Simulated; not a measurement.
## Deforming GeS

```xyz
2
Lattice="0.0000 2.7180 2.7180 2.7180 0.0000 2.7180 2.7180 2.7180 0.0000" Properties=species:S:1:pos:R:3 pbc="T T T"
Ge    0.0000    0.0000    0.0000
S     2.7180    2.7180    2.7180
```

Atoms are numbered in the order listed.

The structure comes from a relaxation in the same program, started in the rocksalt type, and has space group Fm-3m. Whether it is a known phase or the ground state wasn't checked.

Computed with DFT, PBE, all-electron LAPW, scalar-relativistic.

Numerical set-up: a Γ-centred 14×14×14 k mesh, Fermi–Dirac smearing of 0.05 eV, basis error target 1 meV/atom, no spin polarisation.

The unchanged cell is at 0.01 GPa.

Semilocal functionals give too small gaps.

x, y and z are the Cartesian axes of the cell as listed; fractional coordinates follow a strain, and an engineering shear is twice the off-diagonal strain component.

Task: One change gave: energy change +3 meV/atom; stress change (xx, yy, zz, yz, xz, xy) 1.20, 1.20, -2.16, 0.00, 0.00, 0.00 GPa, compression positive. Which change was it?
A. equal xy, yz and zx engineering shear strains of +1.5 %
B. atom 1 (Ge) moved by (0.0300, 0.0000, 0.0000) Å
C. z strained by +1.5 % at fixed volume

Result: C. For equal xy, yz and zx engineering shear strains of +1.5 %: energy change +1 meV/atom; stress change (xx, yy, zz, yz, xz, xy) 0.01, 0.01, 0.01, -0.52, -0.52, -0.52 GPa, compression positive. For atom 1 (Ge) moved by (0.0300, 0.0000, 0.0000) Å: energy change under 1 meV/atom; stress change (xx, yy, zz, yz, xz, xy) 0.03, 0.02, 0.02, 0.00, 0.00, 0.00 GPa, compression positive; change of the force on Ge1 (0.033, 0.000, 0.000) eV/Å.

Task: What force constant does this one finite step give for Ge1 along its displacement (all its periodic images move with it)?

Result: k = −ΔF·u/|u|² = -1.12 eV/Å², so the force pushes the atom further, a sign of instability along this zone-centre pattern.

Timing: 4 timed runs behind this (inputs of 2 atoms) needed 19 to 39 s of wall time each, on one thread (processor not recorded). The program was a development build.
